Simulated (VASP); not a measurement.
The system is AlP.

```
CELL_PARAMETERS angstrom
3.55923 0.00000 0.00000
0.00000 3.55923 0.00000
0.00000 0.00000 3.55923
ATOMIC_POSITIONS crystal
Al 0.50000 0.50000 0.50000
P 0.00000 0.00000 0.00000
```

The cell was built by a generator and needn't be a form met in nature.

| Quantity | Value |
| --- | --- |
| Program | VASP 6.6.1 |
| Task | relaxation of cell and atoms |
| Functional | RPBE |
| Potentials or basis | VASP PAW PBE potentials, release 64 (Al, P) |
| Cutoff | 600 eV |
| k mesh | 8 × 8 × 8 |
| Occupations | fermi-dirac, width 0.05 eV |
| Spin | no spin polarisation |

At the start: pressure -14.1 GPa; volume 22.54 Å³/atom.

Q: Where does the relaxation end?

A: Over 5 steps the energy falls by 459.8 meV/atom and the volume is 15.37 Å³/atom (-31.8 %); space group Pm-3m (No. 221, to 0.05 Å).

The path:
```csv
step,energy change (eV),largest force (eV/Å),pressure (GPa),volume (Å³)
1,0.0000,0.0000,-14.07,45.09
2,-0.8635,0.0000,-6.33,33.37
3,-0.9194,0.0000,-0.48,30.88
4,-0.9196,0.0000,0.26,30.63
5,-0.9196,0.0000,-0.09,30.74
```

Final structure:
```xyz
2
Lattice="3.1327 0.0000 0.0000 0.0000 3.1327 0.0000 0.0000 0.0000 3.1327" Properties=species:S:1:pos:R:3 pbc="T T T"
Al    1.5663    1.5663    1.5663
P     0.0000    3.1327    0.0000
```

Caveat: the volume moved by over 15 % at a fixed basis, so the end points are rough; the PAW data sets were made with another functional, which shifts forces and pressure a little.

Time and hardware: the RPBE cell relaxation behind this (2 atoms in its input) took 16 s of wall time on one MPI rank of Intel Xeon 6975P-C (Granite Rapids). Command: `mpirun -np 1 vasp_std > vasp.out`. The host was shared with other jobs, which can slow a run.
